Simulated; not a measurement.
# ThGeO4 (zircon): equation of state and elastic constants

The task here is to estimate one member of a computed series from the others.

Program: an electronic-structure code. Level of theory: DFT PBE, scalar-relativistic, plane waves, PAW. These are calculated values, not measurements.

## The system as given

The structure is tetragonal, space group I4_1/amd (No. 141). The conventional cell has a = 7.308 Å, b = 7.308 Å, c = 6.597 Å, α = 90.00°, β = 90.00°, γ = 90.00°. Ge (site symmetry -4m2) is surrounded by 4 O at 1.78 Å. Th (site symmetry -4m2) is surrounded by 8 O at 2.37 to 2.50 Å. O (site symmetry m) is surrounded by 1 Ge at 1.78 Å and 2 Th at 2.37 to 2.50 Å.

Structure file:

```
Ge Th O
1.0
    -3.65388    3.65388    3.29864
     3.65388   -3.65388    3.29864
     3.65388    3.65388   -3.29864
Ge Th O
2 2 8
Direct
  0.50000 0.50000 0.00000
  0.25000 0.75000 0.50000
  0.75000 0.25000 0.50000
  0.00000 0.00000 0.00000
  0.13880 0.32088 0.81793
  0.61120 0.92912 0.68207
  0.24705 0.92912 0.31793
  0.50295 0.32088 0.18207
  0.67912 0.86120 0.18207
  0.07088 0.75295 0.68207
  0.07088 0.38880 0.31793
  0.67912 0.49705 0.81793
```

An earlier run at PBE left this cell at 14.680 Å³/atom and 0.02 GPa (4×4×4 mesh).

Volume factors to run: 0.980, 1.020, 0.960, 1.040, 1.070, 1.100, 0.945.

The first run:

input.yaml reads:

```yaml
crystal:
  lattice:
    - [-3.6293567733, 3.6293567733, 3.2765056115]
    - [3.6293567733, -3.6293567733, 3.2765056115]
    - [3.6293567733, 3.6293567733, -3.2765056115]
  atoms:
    - { symbol: Ge, position: [0.5, 0.5, 0.0] }
    - { symbol: Ge, position: [0.25, 0.75, 0.5] }
    - { symbol: Th, position: [0.75, 0.25, 0.5] }
    - { symbol: Th, position: [0.0, 0.0, 0.0] }
    - { symbol: O, position: [0.1388016412, 0.3208751561, 0.8179264851] }
    - { symbol: O, position: [0.6111983588, 0.9291248439, 0.6820735149] }
    - { symbol: O, position: [0.247051329, 0.9291248439, 0.3179264851] }
    - { symbol: O, position: [0.502948671, 0.3208751561, 0.1820735149] }
    - { symbol: O, position: [0.6791248439, 0.8611983588, 0.1820735149] }
    - { symbol: O, position: [0.0708751561, 0.752948671, 0.6820735149] }
    - { symbol: O, position: [0.0708751561, 0.3888016412, 0.3179264851] }
    - { symbol: O, position: [0.6791248439, 0.497051329, 0.8179264851] }
basis:
  ecutwfc: 420
  ecutrho_ratio: 4
kpoints:
  mp_grid: { grid: [4, 4, 4] }
hamiltonian:
  xc: pbe
scf:
  occupations: { method: gaussian, width: 0.05 }
output:
  forces: true
  stress: true
  eigenvalues: true
relax:
  f_tol: 0.01
  max_steps: 40
  cell: { stress_tol: 0.1, fix: [volume] }
```

Steps of the session up to this table: At 0.980 of the relaxed volume; Volume × 1.020; Volume × 0.960; At 1.040 of the relaxed volume; Volume × 1.070; Volume × 1.100; Scaling the volume by 0.945.

One of the session's tables, all rows but one given; the rest of the session is left out.

It belongs to the step «Energy and pressure against volume». 

| volume (Å³/atom) | energy (meV/atom) | pressure (GPa) | gap (eV) |
| --- | --- | --- | --- |
| 13.872 | 23.58 | 9.90 | 4.06 |
| 14.093 | 12.08 | 6.87 | 4.01 |
| 14.386 | 2.86 | 3.23 | 3.94 |
| 14.680 | 0.00 | 0.02 | 3.88 |
| 14.973 | 2.51 | -2.78 | 3.81 |
| 15.267 | ? | ? | ? |
| 15.707 | 28.47 | -8.21 | 3.66 |
| 16.148 | 54.15 | -10.43 | 3.56 |

Q: Estimate the row for volume (Å³/atom) = 15.267 from the others.

Worked estimate for «energy (meV/atom)». A straight line through the neighbours (14.973, 2.51) and (15.707, 28.47) gives 2.51 + (28.47 − 2.51) × (15.267 − 14.973) / (15.707 − 14.973) = 12.91; a parabola fitted to 4 rows on both sides gives 10.25.

**Answer.** energy (meV/atom): 9.86; pressure (GPa): -5.22; gap (eV): 3.75. In «energy (meV/atom)» the line misses by +3.05 and the parabola by +0.39.

Wall time of the runs with 12 atoms in the input, where recorded: PBE single point, 24 s; PBE fixed-volume relaxation (7 runs), 31 to 50 s each; PBE elastic-constant run, 5.4 min. They ran on 8 threads (processor not recorded). The times give a sense of scale, and aren't a controlled comparison. The program was a development build.
